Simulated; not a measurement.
This run works on a generated trial structure, not on a known crystal.

Input and command of a plane-wave DFT calculation:

```yaml
crystal:
  lattice:
    - [6.26659867, 0.0, 0.0]
    - [-3.13329933, 5.42703364, 0.0]
    - [0.0, 0.0, 3.08025916]
  atoms:
    - { symbol: Ta, position: [0.33333333, 0.66666667, 0.5] }
    - { symbol: Al, position: [0.83333333, 0.66666667, 0.5] }
    - { symbol: Al, position: [0.83333333, 0.16666667, 0.5] }
    - { symbol: Al, position: [0.33333333, 0.16666667, 0.5] }
    - { symbol: "N", position: [0.16666667, 0.83333333, 0.0] }
    - { symbol: "N", position: [0.16666667, 0.33333333, 0.0] }
    - { symbol: "N", position: [0.66666667, 0.83333333, 0.0] }
    - { symbol: "N", position: [0.66666667, 0.33333333, 0.0] }
basis:
  ecutwfc: 420
kpoints:
  mp_grid: { grid: [3, 3, 6] }
hamiltonian:
  xc: pbe
scf:
  occupations: { method: gaussian, width: 0.1 }
  lower_state_search: "off"
output:
  forces: true
  stress: true
  eigenvalues: true
relax:
  adjacent_minimum: "off"
  f_tol: 0.04
  max_steps: 70
  cell: { stress_tol: 0.4 }
```

```bash
dft run input.yaml --threads 1 --pin off --max-ram 2560MiB --backend cpu --events-out ev --progress --plain --runs-dir out
```

Processor: Intel(R) Xeon(R) Processor @ 2.50GHz (Skylake/Cascade Lake), 1 thread, on a host shared with other jobs.

Question: Estimate time, memory and problem size.

Answer: About 65 s, peak memory 0.38 GiB. It solves 29 bands at 12 k points (after reduction by symmetry) with about 1521 plane waves (on the last cell), in 62 SCF iterations over 10 ionic steps.
